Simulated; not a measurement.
Relaxed free-standing sheet of LaSBr:

```
La S Br
1.0
     4.15074    0.00000    0.00000
    -2.07537    3.59464    0.00000
     0.00000    0.00000   32.00000
La S Br
1 1 1
Direct
  0.00000 0.00000 0.50707
  0.33333 0.66667 0.55038
  0.33333 0.66667 0.44256
```

Theory: DFT PBE+D3(BJ), scalar-relativistic, plane waves, PAW. Cutoff 420 eV; k points 6×6×1 on the computed 3-atom cell (Γ-centred); Gaussian smearing, width 0.02 eV; no spin polarisation. The sheet is isolated along c (Coulomb cut-off).

For the sheet, the band gap on the sampled k points is 2.68 eV. The least direct gap is 2.69 eV (nearly direct), the ionisation potential from the Kohn-Sham band edge is 7.30 eV (top face), 6.80 eV (bottom face) and the electron affinity from the Kohn-Sham band edge is 4.61 eV (top face), 4.12 eV (bottom face). The bader charges (e) is La1 1.79, S2 -1.11, Br3 -0.68.

Spin-orbit coupling is left out, which matters for the bands of heavy elements. Empty f levels come out too low without a Hubbard U and can form the conduction band's edge or flat bands above it. The sheet is a generated trial structure of the 1H type, which may not exist.

Cost: the PBE+D3(BJ) single point behind this (3 atoms in its input) took 20 s of wall time on 2 threads of Intel Xeon Platinum 8488C (Sapphire Rapids), with a peak memory of 0.72 GiB. The host was shared, so the time is rough. The program was a development build.
